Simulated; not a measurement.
Method: DFT PBE, scalar-relativistic, plane waves, PAW. All cells share a 420 eV cutoff and Γ-centred k meshes spaced at most about 0.3 Å⁻¹ (about 0.25 or finer for metals, 2π included). No spin polarisation.

Formation energies are uncorrected and refer to the elements' standard structures at the same level (N₂ as a molecule).

All energies are static (0 K, no zero-point motion). Larger cells and other orderings weren't all tried, so the list isn't exhaustive. These runs have no spin–orbit coupling, which can matter for Hf.

A search for HfAl2N3 gave 7 distinct relaxed structures. Coordination counts N atoms around Al and Hf (those within 1.25 times the shortest such distance or 1.15 times the sum of covalent radii, 1.27 where that leaves under three; a plus sign parts nearer from farther groups). Cells relaxed within their symmetry can be saddle points.

Question: What is the best candidate for HfAl2N3?

Answer: The one with Hf and Al ordered on wurtzite sites, space group P3m1 (No. 156), reached from: Hf and Al ordered on wurtzite sites. It has a = 3.242 Å, c = 15.967 Å, 12.1 Å³/atom, no gap on the mesh. Around Hf on its first site lie 4 N at 2.09–2.15 Å; Hf on its second site is surrounded by 3 N at 2.05 Å and 1 N at 2.21 Å; Al on its first site is surrounded by 4 N at 1.92–1.95 Å; N on its first site has 4 Al at 1.92–1.95 Å; 8 more sites not described. Its energy over the elements is −1.23 eV/atom. A negative formation energy is needed for stability but isn't enough: competing phases decide. An observed structure of this formula, if there is one, may be missing.

```
CELL_PARAMETERS angstrom
3.24245 0.00000 0.00000
-1.62123 2.80805 0.00000
0.00000 0.00000 15.96740
ATOMIC_POSITIONS crystal
Hf 0.00000 0.00000 0.82524
Hf 0.66667 0.33333 0.01293
Al 0.00000 0.00000 0.18571
Al 0.00000 0.00000 0.49312
Al 0.66667 0.33333 0.33932
Al 0.66667 0.33333 0.64675
N 0.00000 0.00000 0.30599
N 0.00000 0.00000 0.61343
N 0.00000 0.00000 0.95993
N 0.66667 0.33333 0.15160
N 0.66667 0.33333 0.45959
N 0.66667 0.33333 0.76641
```

Question: How much higher is the I4/mmm structure with 9.9 Å³/atom and coordination Hf 6, Al 1+5 (reached from: Hf and Al ordered on rock salt sites)?

Answer: 143 meV/atom. It has no gap on its mesh.

Question: How much higher is the P-3m1 structure with 10.1 Å³/atom and coordination Hf 6, Al 6 (reached from: Hf/Al ordered on a cell of HfN)?

Answer: 0.35 eV/atom. It has no gap on its mesh.
